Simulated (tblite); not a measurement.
## MgGeSb$_{2}$: one setting at a time in tblite

Simulated with tblite 0.8.0. This is a test of settings. The cell was built from a prototype and was relaxed with r2SCAN in plane waves (unnamed code). It may be hypothetical. All runs are without spin polarisation.

Space group P3m1 (No. 156), trigonal; a = 4.454 Å, c = 7.430 Å in the conventional setting, 31.92 Å³ an atom. Mg has 4 Sb at 2.71–2.91 Å; Ge has 4 Sb at 2.59–2.79 Å; Sb has 3 Ge at 2.79 Å and 1 Mg at 2.91 Å; Sb has 1 Ge at 2.59 Å and 3 Mg at 2.71 Å.

The base run uses GFN1-xTB on a cluster of 72 atoms.

```python
import json
from ase import Atoms
from ase.build import make_supercell
from ase.units import Bohr, GPa, Hartree
from tblite.interface import Calculator

atoms = Atoms(['Mg', 'Ge', 'Sb', 'Sb'],
              cell=[[4.45421542, 0.0, 0.0], [-2.22710771, 3.85746371, 0.0], [0.0, 0.0, 7.42999235]],
              scaled_positions=[[0.333333333, 0.666666667, -0.016109291], [0.666666667, 0.333333333, 0.520954266], [0.333333333, 0.666666667, 0.376056672], [0.666666667, 0.333333333, 0.869098353]],
              pbc=True)
cluster = make_supercell(atoms, [[3, 0, 0], [0, 3, 0], [0, 0, 2]])
calc = Calculator('GFN1-xTB', cluster.numbers, cluster.positions / Bohr, lattice=cluster.cell[:] / Bohr, periodic=cluster.pbc)
calc.set('temperature', 0.02 / Hartree)
calc.set('max-iter', 150)
res = calc.singlepoint()
levels = res.get('orbital-energies') * Hartree
nv = round(res.get('orbital-occupations').sum() / 2)
cells = len(cluster) // len(atoms)
out = {'energy_per_cell': res.get('energy') * Hartree / cells, 'homo': levels[nv - 1], 'lumo': levels[nv],
       'stress': (-res.get('virial') * Hartree / cluster.get_volume() / GPa).tolist(), 'charges': res.get('charges')[:len(atoms)].tolist(), 'electrons': 2 * nv / cells}
json.dump(out, open('results.json', 'w'))
for key, value in out.items():
    print(key, value)
```

Command: `python run.py`. It took 6.1 s on 1 thread of Arm Neoverse V1, with other jobs on the host, peak memory 0.14 GiB.

It converged with no gap at the points read and a pressure of -4.81 GPa (positive in compression). xTB was fitted to molecules, so gaps, charges and pressures of solids can be far off.

Each further run moved one setting: accuracy (scale of the thresholds); temperature (electronic temperature in eV); method (Hamiltonian); charge (charge of the whole cluster); cluster (size of the cluster in conventional cells). Changes are from the base run, which isn't itself converged in every setting; energies of another Hamiltonian, functional, basis or charge aren't compared, and those at a high electronic temperature are mostly its entropy term.

```json
{"setting": "accuracy = 0.01", "how it ended": "converged", "gap change (eV)": "0.00", "energy change (meV/atom)": "0.0", "pressure change (GPa)": "0.00", "time (s)": "7"}
{"setting": "temperature = 0.3", "how it ended": "converged", "gap change (eV)": "0.11", "energy change (meV/atom)": "-98.0", "pressure change (GPa)": "0.40", "time (s)": "5.5"}
{"setting": "method = IPEA1-xTB", "how it ended": "converged", "gap change (eV)": "0.00", "energy change (meV/atom)": "–", "pressure change (GPa)": "-6.02", "time (s)": "5"}
{"setting": "charge = 2.0 (poor on purpose)", "how it ended": "converged", "gap change (eV)": "–", "energy change (meV/atom)": "–", "pressure change (GPa)": "–", "time (s)": "6.1"}
{"setting": "cluster = 1x1x1 (poor on purpose)", "how it ended": "converged", "gap change (eV)": "0.00", "energy change (meV/atom)": "2998.3", "pressure change (GPa)": "28.48", "time (s)": "0.9"}
```

accuracy = 0.01 changes nothing that matters here.

No spin-orbit coupling is included; it can move band edges with weight on the heavy atoms by tenths of an eV.
